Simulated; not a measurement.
The calculation used an electronic-structure code, DFT PBE, scalar-relativistic, plane waves, PAW. All cells share a 420 eV cutoff and Γ-centred k meshes spaced at most about 0.3 Å⁻¹ (about 0.25 or finer for metals, 2π included). No spin polarisation.

These are static total energies at zero pressure.

Compare these two cells of Cd3TeSe2, each relaxed at this level.

A.

```
CELL_PARAMETERS angstrom
4.48152 0.00000 0.00000
-2.24076 3.88111 0.00000
0.00000 0.00000 21.97859
ATOMIC_POSITIONS crystal
Cd 0.33333 0.66667 0.00702
Cd 0.33333 0.66667 0.32656
Cd 0.33333 0.66667 0.66650
Cd 0.66667 0.33333 0.16650
Cd 0.66667 0.33333 0.50702
Cd 0.66667 0.33333 0.82656
Te 0.33333 0.66667 0.45698
Te 0.66667 0.33333 0.95698
Se 0.33333 0.66667 0.12900
Se 0.33333 0.66667 0.78894
Se 0.66667 0.33333 0.28893
Se 0.66667 0.33333 0.62900
```

B.

```
CELL_PARAMETERS angstrom
4.48214 0.00000 0.00000
-2.24107 3.88164 0.00000
0.00000 0.00000 21.96388
ATOMIC_POSITIONS crystal
Cd 0.00000 0.00000 0.99978
Cd 0.00000 0.00000 0.31979
Cd 0.00000 0.00000 0.68034
Cd 0.66667 0.33333 0.15965
Cd 0.66667 0.33333 0.50047
Cd 0.66667 0.33333 0.83991
Te 0.00000 0.00000 0.45040
Te 0.66667 0.33333 0.63030
Se 0.00000 0.00000 0.12232
Se 0.00000 0.00000 0.80240
Se 0.66667 0.33333 0.28223
Se 0.66667 0.33333 0.96241
```

**Question.** Which placement of the atoms is lower in energy, and by how much?

**Answer.** They are level within the accuracy (under 1 meV/atom apart). The two share one framework of sites and differ in which element sits where. A has Te and Se ordered on wurtzite sites, space group P6_3mc (No. 186), 31.9 Å³/atom and a gap of 0.12 eV on its mesh; B has Te and Se ordered on wurtzite sites, space group P3m1 (No. 156), 31.8 Å³/atom and no gap. Counting Se or Te atoms around Cd (for each partner element, those within 1.25 times its shortest distance or 1.15 times the sum of covalent radii, where it is the nearest in units of that sum or under 1.3), A and B both have Cd 4. Both come from invented guesses. The lowest form computed isn't among them: it has Te and Se ordered on zinc blende sites, space group I-4m2 (No. 119), 31.8 Å³/atom and lies 5 meV/atom below the best shown.

For metals, differences of a few meV/atom aren't resolved. These runs have no spin–orbit coupling, which can matter for Te. Kohn–Sham gaps at this level usually fall short of measured ones. The missing spin–orbit coupling can work the other way here. The zero gap of P3m1 may come from the functional, which often closes small gaps. Cells relaxed within their symmetry can be saddle points.
